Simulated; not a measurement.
# SrHI: single run

Run with:

```bash
dft run input.yaml --threads 1 --pin off --max-ram 2560MiB --backend cpu --events-out ev --progress --plain --runs-dir out
```

The input file (plane waves):

```yaml
crystal:
  lattice:
    - [4.37675226, -0.04212775, -0.01079005]
    - [-0.04212775, 4.40844615, -0.01803325]
    - [-0.02085869, -0.03486248, 8.53479979]
  atoms:
    - { symbol: Sr, position: [0.99749, 0.51974, 0.189768] }
    - { symbol: Sr, position: [0.473326, 0.016227, 0.79421] }
    - { symbol: H, position: [0.056808, 0.028021, 0.966491] }
    - { symbol: H, position: [0.499286, 0.485342, 0.996325] }
    - { symbol: I, position: [0.981959, 0.439471, 0.696787] }
    - { symbol: I, position: [0.504101, 0.952291, 0.282435] }
kpoints:
  mp_grid: { grid: [4, 4, 2], shift: [0.5, 0.5, 0.0] }
magnetization:
  spin_polarized: false
scf:
  occupations: { method: gaussian, width: 0.2328 }
hamiltonian:
  pseudopotentials: { kind: paw }
  xc: pbe
basis:
  ecutwfc: 420
  xc_grid: 3
output:
  forces: true
  stress: true
  eigenvalues: true
```

Origin of the cell: a known structure type with other elements, at an estimated volume, so it need not be a known compound.

Output (shortened):

```
SCF iter   1: F=—  HF=-22151.385324 eV  Δρ=1.13e-3  dr2=2.05e-3
SCF iter   2: F=—  HF=-22151.389220 eV  Δρ=6.65e-4  dr2=6.60e-4
SCF iter   3: F=—  HF=-22151.389805 eV  Δρ=2.76e-4  dr2=1.00e-4
SCF iter   4: F=—  HF=-22151.389987 eV  Δρ=6.05e-5  dr2=6.87e-6
SCF iter   5: F=—  HF=-22151.390002 eV  Δρ=2.23e-5  dr2=9.91e-7
SCF iter   6: F=—  HF=-22151.390002 eV  Δρ=6.95e-6  dr2=1.03e-7
SCF iter   7: F=-22151.390002 eV  HF=-22151.390002 eV  Δρ=1.73e-6  dr2=7.71e-9
SCF 1 converged in 7 iterations: F = -22151.390002 eV  dr2 = 7.71e-9
SCF converged after 7 iterations
Free energy (F): -22151.390002 eV
Harris-Foulkes:  -22151.390002 eV  (|F-HF|=1.38e-9)
Internal energy: -22151.390002 eV  (E = F + TS)
E sigma→0 (E₀):  -22151.390002 eV
Fermi energy:    7.207002 eV
--- Per-component energies (eV) ---
  E_band       = -987.468589
  E_kinetic    = 896.639799
  E_local      = -5665.614492  (includes V_loc(G=0)·N_el)
  E_nonlocal   = 225.855918
  E_hartree    = 2540.205663
  E_xc         = -622.182419
  E_vxc        = -606.490885  (∫ρ·V_xc dr)
  E_paw        = -15024.290823  (= ΣΔE_a)
  E_vpaw       = -918.269036  (= ΣTr[D̂ρ^β])
  E_aug_tail   = -0.002218  (compensation charges beyond the density's cutoff)
  E_ewald      = -4502.001431
  E_smearing   = -0.000000  (= −TS)
  Σ components = -22151.390002   (vs F -22151.390002, Δ=0.00e0)
--- Forces (eV/Å), atoms counted from 1 ---
  atom   1  Sr     0.079176    -1.261856    -1.984029
  atom   2  Sr     0.252217    -1.184953     1.702784
  atom   3  H     -0.422741    -0.261524     0.494289
  atom   4  H      0.022245     0.016798    -0.006557
  atom   5  I      0.000179     1.425993    -1.459017
  atom   6  I      0.068915     1.265490     1.252519
  max |Σ_I F_I| component: 5.17e-5 eV/Å
--- Stress (GPa, compression-positive) ---
        4.751050       0.410688       0.148810
        0.410688       4.024612      -0.417687
        0.148810      -0.417687      -0.795270
  P = ⅓ Tr σ = 2.6601 GPa (26.601 kbar)
```

Caveats: no spin-orbit coupling, though heavy elements are present; wide smearing.

It ran for 4.7 s of wall time on 1 CPU thread(s) of a shared host, from the program's own first density.
